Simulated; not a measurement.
Na₂LaRuO₆: input and output

The input, for the program (plane waves, PAW):

```yaml
crystal:
  lattice:
    - [2.791134, 2.838753, 3.9862]
    - [2.794095, -2.819291, 3.9862]
    - [5.631148, 0.0, 0.0]
  atoms:
    - { symbol: La, position: [0.5, 0.5, 0.0] }
    - { symbol: O, position: [0.207, 0.749, 0.296] }
    - { symbol: O, position: [0.793, 0.251, 0.704] }
    - { symbol: O, position: [0.803, 0.247, 0.236] }
    - { symbol: O, position: [0.197, 0.753, 0.764] }
    - { symbol: Na, position: [0.752, 0.74, 0.258] }
    - { symbol: Na, position: [0.248, 0.26, 0.742] }
    - { symbol: Ru, position: [0.0, 0.0, 0.5] }
    - { symbol: O, position: [0.262, 0.188, 0.278] }
    - { symbol: O, position: [0.738, 0.812, 0.722] }
kpoints:
  mp_grid: { grid: [4, 4, 4], shift: [0.5, 0.5, 0.5] }
magnetization:
  noncollinear: true
  spin_orbit: true
scf:
  occupations: { method: gaussian, width: 0.0453 }
  lower_state_search: "off"
  max_iter: 200
hamiltonian:
  pseudopotentials: { kind: paw_fr }
  xc: pbe
basis:
  ecutwfc: 420
  fft_grid_basis: typed
output:
  forces: true
  stress: true
  eigenvalues: true
  bader: true
  populations: true
  elf: true
  write_potential: true
  volumetric_format: npy
  dos:
    e_range: [-12, 8]
    de: 0.05
    projected: { site_lists: { La: [La], Na: [Na], O: [O], Ru: [Ru] } }
    method: { smearing: { sigma: 0.1, scheme: gaussian } }
checkpoint:
  read: saved_state
```

The run starts from an earlier solution of this cell. The state carries no moments; the state need not be the lowest.

Output (shortened):

```
SCF iter   1: F=—  Δρ=7.15e-3  dr2=5.43e-3  dr2_m=0.00e0 (ungated)  |M|=0.00e0 ∫|m|=0.00e0 μB
SCF iter   2: F=—  Δρ=5.09e-3  dr2=2.42e-3  dr2_m=0.00e0 (ungated)  |M|=0.00e0 ∫|m|=0.00e0 μB
SCF iter   3: F=—  Δρ=6.98e-4  dr2=2.81e-4  dr2_m=0.00e0 (ungated)  |M|=0.00e0 ∫|m|=0.00e0 μB
SCF iter   4: F=—  Δρ=1.91e-4  dr2=3.86e-5  dr2_m=0.00e0 (ungated)  |M|=0.00e0 ∫|m|=0.00e0 μB
SCF iter   5: F=—  Δρ=7.75e-5  dr2=8.94e-6  dr2_m=0.00e0 (ungated)  |M|=0.00e0 ∫|m|=0.00e0 μB
SCF iter   6: F=—  Δρ=4.49e-5  dr2=3.95e-6  dr2_m=0.00e0 (ungated)  |M|=0.00e0 ∫|m|=0.00e0 μB
SCF iter   7: F=—  Δρ=1.81e-5  dr2=8.43e-7  dr2_m=0.00e0 (ungated)  |M|=0.00e0 ∫|m|=0.00e0 μB
SCF iter   8: F=—  Δρ=7.90e-6  dr2=1.20e-7  dr2_m=0.00e0 (ungated)  |M|=0.00e0 ∫|m|=0.00e0 μB
SCF iter   9: F=-18512.8962 eV  Δρ=7.41e-6  dr2=7.31e-8  dr2_m=0.00e0 (ungated)  |M|=0.00e0 ∫|m|=0.00e0 μB
Magnetization: |M| = 0.0000 μB,  M = (+0.0000, +0.0000, +0.0000) μB
Absolute magnetization: 0.0000 μB (∫|m|)
  site 0: m = (+0.0000, +0.0000, +0.0000) μB, |m| = 0.0000 μB  (R = 0.89 Å)
  site 1: m = (+0.0000, +0.0000, +0.0000) μB, |m| = 0.0000 μB  (R = 0.75 Å)
  site 2: m = (+0.0000, +0.0000, +0.0000) μB, |m| = 0.0000 μB  (R = 0.75 Å)
  site 3: m = (+0.0000, +0.0000, +0.0000) μB, |m| = 0.0000 μB  (R = 0.76 Å)
  site 4: m = (+0.0000, +0.0000, +0.0000) μB, |m| = 0.0000 μB  (R = 0.76 Å)
  site 5: m = (+0.0000, +0.0000, +0.0000) μB, |m| = 0.0000 μB  (R = 1.09 Å)
  site 6: m = (+0.0000, +0.0000, +0.0000) μB, |m| = 0.0000 μB  (R = 1.09 Å)
  site 7: m = (+0.0000, +0.0000, +0.0000) μB, |m| = 0.0000 μB  (R = 0.75 Å)
  site 8: m = (+0.0000, +0.0000, +0.0000) μB, |m| = 0.0000 μB  (R = 0.75 Å)
  site 9: m = (+0.0000, +0.0000, +0.0000) μB, |m| = 0.0000 μB  (R = 0.75 Å)
Free energy (F): -18512.8962 eV
Harris-Foulkes:  -18512.8962 eV  (|F-HF|=5.79e-8)
Internal energy: -18512.8890 eV  (E = F + TS)
E sigma→0 (E₀):  -18512.8926 eV
Entropy (-TS):   -0.0072 eV (-0.719 meV/atom)
Fermi energy:    8.2913 eV
--- Forces (eV/Å), atoms counted from 1 ---
  atom   1  La     0.0000     0.0000     0.0000
  atom   2  O      0.5358    -0.1705    -0.4226
  atom   3  O     -0.5358     0.1705     0.4226
  atom   4  O      0.8322     0.8054     0.4031
  atom   5  O     -0.8322    -0.8054    -0.4031
  atom   6  Na    -0.0242     0.0343     0.0952
  atom   7  Na     0.0242    -0.0343    -0.0952
  atom   8  Ru     0.0000     0.0000     0.0000
  atom   9  O      0.1081     0.9634    -0.1688
  atom  10  O     -0.1081    -0.9634     0.1688
--- Stress (GPa, compression-positive) ---
       24.8623      -0.5370       0.3745
       -0.5370      25.9735       1.3782
        0.3745       1.3782      25.9215
  P = ⅓ Tr σ = 25.5858 GPa (255.858 kbar)
--- Bader charges: 10 sites ---
  site symbol  charge [e]  shift [e]  m_x [muB]  m_y [muB]  m_z [muB]
     0     La      2.0228     0.0013     0.0000     0.0000     0.0000
     1      O     -1.0331     0.0028     0.0000     0.0000     0.0000
     2      O     -1.0331     0.0028     0.0000     0.0000     0.0000
     3      O     -1.0482     0.0023     0.0000     0.0000     0.0000
     4      O     -1.0482     0.0023     0.0000     0.0000     0.0000
     5     Na      0.8913     0.0001     0.0000     0.0000     0.0000
     6     Na      0.8913     0.0001     0.0000     0.0000     0.0000
     7     Ru      2.3880     0.0149     0.0000     0.0000     0.0000
     8      O     -1.0154     0.0029     0.0000     0.0000     0.0000
     9      O     -1.0154     0.0029     0.0000     0.0000     0.0000
```

Origin: a known structure type with other elements, at an estimated volume, so it need not be a known compound. Caveats: started without moments under time reversal, so no moment could form; the k mesh is coarse if the cell is a metal; atoms or cell far from equilibrium; f levels without a U or exact exchange are poorly placed.

Time and hardware: the run behind this (10 atoms in its input) took 47 s of wall time on 4 threads (processor not recorded). The program was a development build.
